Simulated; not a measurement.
# Is this SnO₂ structure a true minimum?

The cell was reached from a generator's guess, though it ends in a space group that the part of the Crystallography Open Database at hand lists for this formula.

The calculation used an electronic-structure code, DFT PBE, scalar-relativistic, plane waves, PAW. Plane waves to 420 eV, a k mesh through Γ of 6×6×8 on the computed 6-atom cell and Gaussian smearing (0.02 eV); no spin polarisation.

The cell below (6 atoms, space group P4_2/mnm (No. 136)) is relaxed within its symmetry.

```cif
data_structure
_symmetry_space_group_name_H-M 'P 1'
_symmetry_Int_Tables_number 1
_cell_length_a 4.8273
_cell_length_b 4.8273
_cell_length_c 3.2380
_cell_angle_alpha 90.000
_cell_angle_beta 90.000
_cell_angle_gamma 90.000
_cell_volume 75.46
loop_
_atom_site_label
_atom_site_type_symbol
_atom_site_fract_x
_atom_site_fract_y
_atom_site_fract_z
_atom_site_occupancy
Sn1 Sn 0.50000 0.50000 0.50000 1
Sn2 Sn 0.00000 0.00000 0.00000 1
O1 O 0.19347 0.19347 0.50000 1
O2 O 0.30653 0.69347 0.00000 1
O3 O 0.80653 0.80653 0.50000 1
O4 O 0.69347 0.30653 0.00000 1
```

For the test a repeat of it with 12 atoms (edges 3.24, 4.83, 9.65 Å) was strained at random (σ = 1.5 % a component), the atoms were moved at random (σ = 0.15 Å), and all was relaxed again on a coarse 4×4×2 mesh (in the run’s order of axes) with 0.10 eV smearing, with no symmetry imposed.

Question: Is the structure stable against such a distortion?

Answer: It returns, within 1 meV/atom of the unmoved cell on that mesh and with the same symmetry when read at 0.1 Å. No instability shows in this cell; modes of other wave vectors, which need another repeat, aren't tested.

Wall time of the runs, where recorded: PBE single point (12 atoms), 10 s; PBE cell relaxation (2 runs, 6 to 12 atoms), 22 s to 3.3 min each. They ran on one thread of Arm Neoverse V1. Launch command: `dft run input.yaml --threads 1 --pin off --max-ram 2560MiB --backend cpu --events-out ev --progress --plain --runs-dir out`. The times give a sense of scale, and aren't a controlled comparison. The hosts were shared with other jobs. The program was a development build.
